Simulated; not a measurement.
input.yaml

```yaml
crystal:
  lattice:
    - [0.0, 3.9400603555, 3.9400603555]
    - [3.9400603555, 0.0, 3.9400603555]
    - [3.9400603555, 3.9400603555, 0.0]
  atoms:
    - { symbol: "Y", position: [0.125, 0.125, 0.125] }
    - { symbol: "Y", position: [0.875, 0.875, 0.875] }
hamiltonian:
  xc: blyp
  pseudopotentials:
    kind: paw
    paw:
      "Y": "pseudopotentials/Y.paw"
basis:
  ecutwfc: 420
  fft_grid_basis: typed
kpoints:
  mp_grid: { grid: [8, 8, 8], shift: [0, 0, 0] }
magnetization:
  spin_polarized: false
scf:
  occupations: { method: fermi_dirac, width: 0.1 }
  lower_state_search: "off"
output:
  stress: true
```

Output

```
Engine: dft, aarch64-unknown-linux-gnu
Pseudopotentials: kind: paw
Pseudopotential: Y, paw, valence charge 11, recommended cutoff 420 eV (normal) 
Functional definition: BLYP
  parameter beta = 0.0042
  parameter a = 0.04918
  parameter b = 0.132
  parameter c = 0.2533
  parameter d = 0.349
  exchange = b88_x(beta = beta)
  correlation = lyp_c(a = a, b = b, c = c, d = d)
Crystal: 2 atoms, lattice volume = 122.332 Å³
Basis set: ecut = 420 eV, 2421 PW (Γ), exchange–correlation on 80×80×80 points (8 copies of the dense FFT grid, shifted against one another)
Bands: 15, of which v1, the nominal top of the filled ones, is band 11 counted from 1 (10 counted from 0)
Symmetry: 48 space group operations
Space group: Fd-3m (ITA 227), of the structure as read, at distance tolerance 5.0e-5 Å
k-points: 29 of 512
Non-local potential: Y, projectors of the file, l = 0: 3, l = 1: 2, l = 2: 2, l = 3: 1
PAW form: soft (Blöchl's): semilocal exchange-correlation on the pseudo side does not see the compensation charge
PAW frozen core: Y, regenerated for the run's functional, and the local potential with it (the file was generated under x = pbe(κ = 0.804, μ = 0.2195149727645171), c = pbe(β = 0.06672455060314922))
PAW one-centre angular grid: Y, 590 points (default); XC on 64 Gauss nodes
Initial density: superposition of atomic densities (neutral atoms: chi_scale 0, normalization atom), corrected by the library's trained network
Initial wavefunctions: pseudopotential atomic-orbital guess
Functional: x = b88, c = lyp
SCF iter   1: F=—  HF=-7719.089958 eV  |F-HF|=—  |Δ(HF+E_count)|=         —  Δρ=6.67e-3  dr2=1.27e-1  ethr=1.77e-3  ⟨swp⟩=4.6  Hψ=4453  notcnv=0
automatic band count: the SCF goes on with 19 bands, as 15 were too few: the levels above may hold too much charge
SCF iter   2: F=—  HF=-7719.073965 eV  |F-HF|=—  |Δ(HF+E_count)|=   1.60e-2  Δρ=3.82e-3  dr2=4.74e-2  ethr=5.78e-4  ⟨swp⟩=1.0  Hψ=783  notcnv=0
SCF iter   3: F=—  HF=-7719.067434 eV  |F-HF|=—  |Δ(HF+E_count)|=   6.53e-3  Δρ=7.67e-4  dr2=1.67e-3  ethr=2.16e-4  ⟨swp⟩=2.0  Hψ=715  notcnv=0
SCF iter   4: F=—  HF=-7719.068408 eV  |F-HF|=—  |Δ(HF+E_count)|=   9.73e-4  Δρ=2.58e-4  dr2=1.45e-4  ethr=7.58e-6  ⟨swp⟩=2.0  Hψ=646  notcnv=0
SCF iter   5: F=—  HF=-7719.068658 eV  |F-HF|=—  |Δ(HF+E_count)|=   2.50e-4  Δρ=6.41e-5  dr2=7.04e-6  ethr=6.58e-7  ⟨swp⟩=2.0  Hψ=676  notcnv=0
SCF iter   6: F=—  HF=-7719.068680 eV  |F-HF|=—  |Δ(HF+E_count)|=   2.24e-5  Δρ=2.33e-5  dr2=8.55e-7  ethr=3.20e-8  ⟨swp⟩=2.0  Hψ=683  notcnv=0
SCF iter   7: F=-7719.068685 eV  HF=-7719.068684 eV  |F-HF|=2.35e-7  |Δ(HF+E_count)|=   4.28e-6  Δρ=5.42e-6  dr2=3.85e-8  ethr=4.55e-10  ⟨swp⟩=3.6  Hψ=2021  notcnv=0
SCF 1 converged in 7 iterations: F = -7719.068685 eV  dr2 = 3.85e-8
SCF converged after 7 iterations
Free energy (F): -7719.068685 eV
Harris-Foulkes:  -7719.068684 eV  (|F-HF|=2.35e-7)
Internal energy: -7718.816153 eV  (E = F + TS)
E sigma→0 (E₀):  -7718.942419 eV
Entropy (-TS):   -0.252532 eV (-126.266 meV/atom)
Fermi energy:    4.139185 eV
--- Per-component energies (eV) ---
  E_band       = -370.685951
  E_kinetic    = 604.656623
  E_local      = -1848.152183  (includes V_loc(G=0)·N_el)
  E_nonlocal   = 102.774845
  E_hartree    = 631.158561
  E_xc         = -336.966124
  E_vxc        = -384.615512  (∫ρ·V_xc dr)
  E_paw        = -5681.379321  (= ΣΔE_a)
  E_vpaw       = -107.665910  (= ΣTr[D̂ρ^β])
  E_aug_tail   = 0.000006  (compensation charges beyond the density's cutoff)
  E_ewald      = -1191.063713
  E_core_change = 0.155155  (= ΣΔE_core)
  E_smearing   = -0.252532  (= −TS)
  E_closure    = 0.000000  (closes the sum)
  Σ components = -7719.068685   (vs F -7719.068685, Δ=0.00e0)
--- Stress (GPa, compression-positive) ---
       -0.333426       0.000000      -0.000000
       -0.000000      -0.333426       0.000000
       -0.000000      -0.000000      -0.333426
  P = ⅓ Tr σ = -0.3334 GPa (-3.334 kbar)
```

Time and hardware: the BLYP equation of state behind this (2 atoms in its input) needed 1.6 s (wall time) on 2 threads of Arm Neoverse V2. The host was shared, so the time is rough. The program was a development build.
